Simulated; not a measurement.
Trial structure of Al4NiPt3, not yet relaxed:

```xyz
8
Lattice="4.4044 0.0000 0.0000 0.0000 4.4044 0.0000 0.0000 0.0000 6.2288" Properties=species:S:1:pos:R:3 pbc="T T T"
Al    2.2022    0.0000    1.5572
Al    0.0000    2.2022    1.5572
Al    2.2022    0.0000    4.6716
Al    0.0000    2.2022    4.6716
Ni    0.0000    0.0000    0.0000
Pt    2.2022    2.2022    0.0000
Pt    0.0000    0.0000    3.1144
Pt    2.2022    2.2022    3.1144
```

These are results of DFT PBE, scalar-relativistic, plane waves, PAW, not measurements. Cutoff 420 eV; k points 4×4×4 on the computed 8-atom cell (Γ-centred); Gaussian smearing, width 0.10 eV; collinear spin from starting moments 0.0 0.0 0.0 0.0 2.0 0.0 0.0 0.0 μB.

Formation energies are uncorrected and refer to the elements' standard structures at the same level.

Question: What does a single point on this coarse mesh give?

Answer: The pressure is -9.7 GPa (the mean over three directions, positive in compression), the largest force is 0.47 eV/Å, and the energy is −0.81 eV/atom against the elements. The shortest distance is 2.70 Å.

Question: Is it a good guess?

Answer: A good one: relaxing gains under 0.1 eV/atom (the start's value is from the coarse mesh, so the gain is rough) in 9 ionic steps and ends at −0.85 eV/atom on the finer mesh. The symmetry stays P4/mmm (No. 123). The volume per atom shrinks by 6.3 %, from 15.1 to 14.2 Å³. The shortest distance goes from 2.70 Å (Al–Ni and Al–Pt) to 2.61 Å (Al–Ni and Al–Pt). Conventional cell: a = 4.287 Å, c = 6.162 Å. Al is surrounded by 2 Ni at 2.61 Å, 6 Pt at 2.61–2.67 Å and 6 Al at 2.97–3.19 Å; Ni has 8 Al at 2.61 Å and 6 Pt at 3.03–3.08 Å; around Pt on its first site lie 8 Al at 2.61 Å, 4 Ni at 3.03 Å and 2 Pt at 3.08 Å; 2 more sites not described.

The last run used a 10×10×6 mesh (in the run's order of axes) for its 8-atom cell and Gaussian smearing of 0.10 eV. Spin–orbit coupling, which can matter for Pt, is left out. Trial moments died out on the coarse mesh, so the last step has no spin; another magnetic start might hold. The relaxation can't lower the symmetry of the start, and the grade says only how near the guess is to its own end. A structure relaxed within its symmetry needn't be a true minimum.

Wall time of the runs with 8 atoms in the input, where recorded: PBE single point, 14 s; PBE cell relaxation (2 runs), 56 to 58 s each. They ran on one thread of Intel Xeon 6975P-C (Granite Rapids). Launch command: `dft run input.yaml --threads 1 --pin off --max-ram 2560MiB --backend cpu --events-out ev --progress --plain --runs-dir out`. Each time covers all that its run computed. The hosts were shared, and the program was a development build.
